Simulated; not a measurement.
input.yaml

```yaml
crystal:
  lattice:
    - [2.5176572888, 0.0, 0.0]
    - [-1.2588286444, 2.1803551701, 0.0]
    - [0.0, 0.0, 4.3745395415]
  atoms:
    - { symbol: Fe, position: [0.3333333333, 0.6666666667, 0.25], spin: 2.56 }
    - { symbol: Fe, position: [0.6666666667, 0.3333333333, 0.75], spin: 2.56 }
hamiltonian:
  xc: pbe
  pseudopotentials:
    kind: paw
    paw:
      Fe: "pseudopotentials/Fe.paw"
basis:
  ecutwfc: 420
  fft_grid_basis: typed
kpoints:
  mp_grid: { grid: [23, 23, 12], shift: [0, 0, 0] }
magnetization:
  spin_polarized: true
scf:
  occupations: { method: fermi_dirac, width: 0.05 }
output:
  write_density: true
  write_potential: true
  elf: true
  volumetric_format: npy
```

Output

```
Engine: dft, x86_64-unknown-linux-gnu
Pseudopotentials: kind: paw
Pseudopotential: Fe, paw, valence charge 16, recommended cutoff 420 eV (normal) 
Functional definition: PBE
  parameter kappa = 0.804
  parameter beta = 0.06672455060314922
  exchange = pbe_x(kappa = kappa, mu = beta*pi^2/3)
  correlation = pbe_c(beta = beta)
Crystal: 2 atoms, lattice volume = 24.014 Å³
Basis set: ecut = 420 eV, 513 PW (Γ)
Bands: 23, of which v1, the nominal top of the filled ones, is band 16 counted from 1 (15 counted from 0)
Symmetry: 24 space group operations
Space group: P63/mmc (ITA 194), of the structure as read, at distance tolerance 2.9e-5 Å
Magnetic group: BNS 194.263 (UNI 1493), of the structure as read, at distance tolerance 2.9e-5 Å
k-points: 392 of 6348
Non-local potential: Fe, projectors of the file, l = 0: 3, l = 1: 2, l = 2: 3, l = 3: 1
PAW form: soft (Blöchl's): semilocal exchange-correlation on the pseudo side does not see the compensation charge
PAW one-centre angular grid: Fe, 590 points (default); XC on 64 Gauss nodes
Initial density: superposition of atomic densities (chi_scale 0.1, normalization cell)
Starting moments: Σ|m| = 5.12 μB on 2 of 2 sites
Initial wavefunctions: pseudopotential atomic-orbital guess
Functional: x = pbe(κ = 0.804, μ = 0.2195149727645171), c = pbe(β = 0.06672455060314922)
SCF iter   1: F=—  HF=-8960.896267 eV  |F-HF|=—  |Δ(HF+E_count)|=         —  Δρ=1.48e-1 (↑1.48e-1 ↓4.58e-2)  dr2=3.00e0  dr2_m=1.63e0  M=3.130 μB ∫|m|=3.209 μB  β_m=0.30  ethr=3.10e-3  ⟨swp⟩=4.6  Hψ=66193  notcnv=0
Mixer restart at iter 1: flushing history
SCF iter   2: F=—  HF=-8959.597505 eV  |F-HF|=—  |Δ(HF+E_count)|=    1.30e0  Δρ=6.63e-2 (↑4.97e-2 ↓6.63e-2)  dr2=9.70e-2  dr2_m=7.23e-1  M=4.984 μB ∫|m|=5.057 μB  β_m=0.27  ethr=3.10e-3  ⟨swp⟩=2.9  Hψ=35425  notcnv=0  defer=856
SCF iter   3: F=—  HF=-8959.771080 eV  |F-HF|=—  |Δ(HF+E_count)|=   1.74e-1  Δρ=6.52e-2 (↑6.52e-2 ↓5.36e-2)  dr2=3.23e-2  dr2_m=7.64e-1  M=5.182 μB ∫|m|=5.266 μB  β_m=0.34  ethr=3.03e-4  ⟨swp⟩=2.1  Hψ=26569  notcnv=0  defer=857
SCF iter   4: F=—  HF=-8960.137673 eV  |F-HF|=—  |Δ(HF+E_count)|=   3.67e-1  Δρ=4.27e-2 (↑3.83e-2 ↓4.27e-2)  dr2=8.74e-3  dr2_m=3.56e-1  M=5.132 μB ∫|m|=5.231 μB  β_m=0.48  ethr=1.01e-4  ⟨swp⟩=2.8  Hψ=37386  notcnv=0  defer=857
SCF iter   5: F=—  HF=-8960.394981 eV  |F-HF|=—  |Δ(HF+E_count)|=   2.57e-1  Δρ=2.88e-2 (↑2.88e-2 ↓1.81e-2)  dr2=2.76e-2  dr2_m=1.18e-1  M=5.172 μB ∫|m|=5.296 μB  β_m=0.84  ethr=2.73e-5  ⟨swp⟩=2.6  Hψ=34782  notcnv=0  defer=1023
SCF iter   6: F=—  HF=-8960.575696 eV  |F-HF|=—  |Δ(HF+E_count)|=   1.81e-1  Δρ=8.23e-3 (↑8.23e-3 ↓3.16e-3)  dr2=4.76e-3  dr2_m=6.77e-3  M=5.111 μB ∫|m|=5.279 μB  β_m=0.81  ethr=2.73e-5  ⟨swp⟩=2.7  Hψ=39756  notcnv=0  defer=1029
SCF iter   7: F=—  HF=-8960.574801 eV  |F-HF|=—  |Δ(HF+E_count)|=   8.95e-4  Δρ=5.59e-3 (↑5.59e-3 ↓3.05e-3)  dr2=1.15e-3  dr2_m=4.05e-3  M=5.114 μB ∫|m|=5.283 μB  β_m=0.87  ethr=1.49e-5  ⟨swp⟩=1.1  Hψ=22850  notcnv=0  defer=1012
SCF iter   8: F=—  HF=-8960.574347 eV  |F-HF|=—  |Δ(HF+E_count)|=   4.55e-4  Δρ=3.20e-3 (↑3.20e-3 ↓2.40e-3)  dr2=1.14e-4  dr2_m=1.72e-3  M=5.115 μB ∫|m|=5.284 μB  β_m=0.89  ethr=3.59e-6  ⟨swp⟩=1.6  Hψ=19522  notcnv=0  defer=1028
SCF iter   9: F=—  HF=-8960.574234 eV  |F-HF|=—  |Δ(HF+E_count)|=   1.13e-4  Δρ=2.12e-3 (↑2.12e-3 ↓1.78e-3)  dr2=2.10e-5  dr2_m=8.37e-4  M=5.115 μB ∫|m|=5.283 μB  β_m=0.74  ethr=3.55e-7  ⟨swp⟩=1.6  Hψ=19708  notcnv=0  defer=1030
SCF iter  10: F=—  HF=-8960.574138 eV  |F-HF|=—  |Δ(HF+E_count)|=   9.57e-5  Δρ=9.24e-5 (↑9.24e-5 ↓5.37e-5)  dr2=3.61e-6  dr2_m=1.24e-7  M=5.112 μB ∫|m|=5.280 μB  β_m=0.87  ethr=6.56e-8  ⟨swp⟩=2.4  Hψ=31186  notcnv=0  defer=1031
SCF iter  11: F=—  HF=-8960.574140 eV  |F-HF|=—  |Δ(HF+E_count)|=   2.30e-6  Δρ=4.84e-5 (↑4.84e-5 ↓2.42e-5)  dr2=8.75e-7  dr2_m=3.47e-8  M=5.112 μB ∫|m|=5.280 μB  β_m=0.93  ethr=1.13e-8  ⟨swp⟩=2.3  Hψ=22571  notcnv=0  defer=1030
SCF iter  12: F=—  HF=-8960.574140 eV  |F-HF|=—  |Δ(HF+E_count)|=   1.06e-7  Δρ=1.88e-6 (↑8.98e-7 ↓1.88e-6)  dr2=6.31e-10  dr2_m=1.30e-10  M=5.112 μB ∫|m|=5.280 μB  β_m=0.82  ethr=2.74e-9  ⟨swp⟩=2.1  Hψ=24377  notcnv=0  defer=1030
SCF iter  13: F=-8960.574140 eV  HF=-8960.574140 eV  |F-HF|=2.46e-10  |Δ(HF+E_count)|=   1.15e-9  Δρ=8.50e-7 (↑8.50e-7 ↓3.68e-7)  dr2=2.73e-10  dr2_m=1.96e-11  M=5.112 μB ∫|m|=5.280 μB  ethr=1.97e-12  ⟨swp⟩=3.7  Hψ=62613  notcnv=0
SCF 1 converged in 13 iterations: F = -8960.574140 eV  dr2 = 2.73e-10
SCF converged after 13 iterations
Magnetization: 5.1119 μB (18.5560 up, 13.4440 down)
Absolute magnetization: 5.2798 μB (∫|ρ↑−ρ↓|, with the PAW one-centre terms)
Spin contamination: 0.0766 ħ² per cell (⟨S²⟩ above its minimum at these occupations)
Per-site moments (μB) at R_I (Å): [(2.5785561708873894, 1.0385336316243188), (2.578556170887389, 1.0385336316243188)]
Free energy (F): -8960.574140 eV
Harris-Foulkes:  -8960.574140 eV  (|F-HF|=2.46e-10)
Internal energy: -8960.552454 eV  (E = F + TS)
E sigma→0 (E₀):  -8960.563297 eV
Entropy (-TS):   -0.021686 eV (-10.843 meV/atom)
Fermi energy:    17.513303 eV
--- Per-component energies (eV) ---
  E_band       = -455.028008
  E_kinetic    = 698.271371
  E_local      = -4276.171993  (includes V_loc(G=0)·N_el)
  E_nonlocal   = 441.365943
  E_hartree    = 1792.513540
  E_xc         = -234.486381
  E_vxc        = -301.858630  (∫ρ·V_xc dr)
  E_paw        = -2735.124017  (= ΣΔE_a)
  E_vpaw       = -601.661874  (= ΣTr[D̂ρ^β])
  E_aug_tail   = 0.001468  (compensation charges beyond the density's cutoff)
  E_ewald      = -4646.922386
  E_smearing   = -0.021686  (= −TS)
  E_closure    = 0.000000  (closes the sum)
  Σ components = -8960.574140   (vs F -8960.574140, Δ=0.00e0)
--- Band table (eV; the first three rows and the last of 784) ---
  k-point 0 ↑: bands = ["-70.6897", "-70.6459", "-36.8388", "-36.5563", "-36.5539", "-36.5539", "-36.5213", "-36.5213", "9.0401", "12.6100", "14.9154", "15.1926", "15.1926", "15.4306", "15.4306", "15.9678", "15.9678", "16.6832", "16.8144", "16.8144", "22.7459", "38.6041", "38.8426"]
  k-point 1 ↑: bands = ["-70.6889", "-70.6466", "-36.8340", "-36.5611", "-36.5533", "-36.5533", "-36.5218", "-36.5218", "9.1003", "12.5843", "14.9020", "15.1838", "15.1838", "15.4183", "15.4183", "15.9957", "15.9957", "16.4710", "16.8090", "16.8090", "23.0879", "38.1241", "38.7449"]
  k-point 2 ↑: bands = ["-70.6868", "-70.6488", "-36.8201", "-36.5754", "-36.5517", "-36.5517", "-36.5234", "-36.5234", "9.2786", "12.4938", "14.8639", "15.1640", "15.1640", "15.3840", "15.3840", "15.9731", "16.0713", "16.0713", "16.7913", "16.7913", "23.9867", "36.8081", "38.7283"]
  k-point 391 ↓: bands = ["-67.5996", "-67.5996", "-33.8828", "-33.8828", "-33.8316", "-33.8316", "-33.6507", "-33.6507", "15.6982", "15.6982", "16.0880", "16.0880", "16.5323", "16.5323", "18.3267", "18.3267", "19.6722", "19.6722", "24.3375", "24.3375", "26.1645", "26.1645", "28.1142"]
```

Launched by

```sh
dft run input.yaml --threads 1 --pin off --max-ram 3584MiB --backend cpu --events-out ev --progress --plain --runs-dir out
```

On 1 thread of Intel(R) Xeon(R) Platinum 8259CL CPU @ 2.50GHz (Skylake/Cascade Lake) (shared host) this took about 56 s of wall time and 51 s of CPU time.
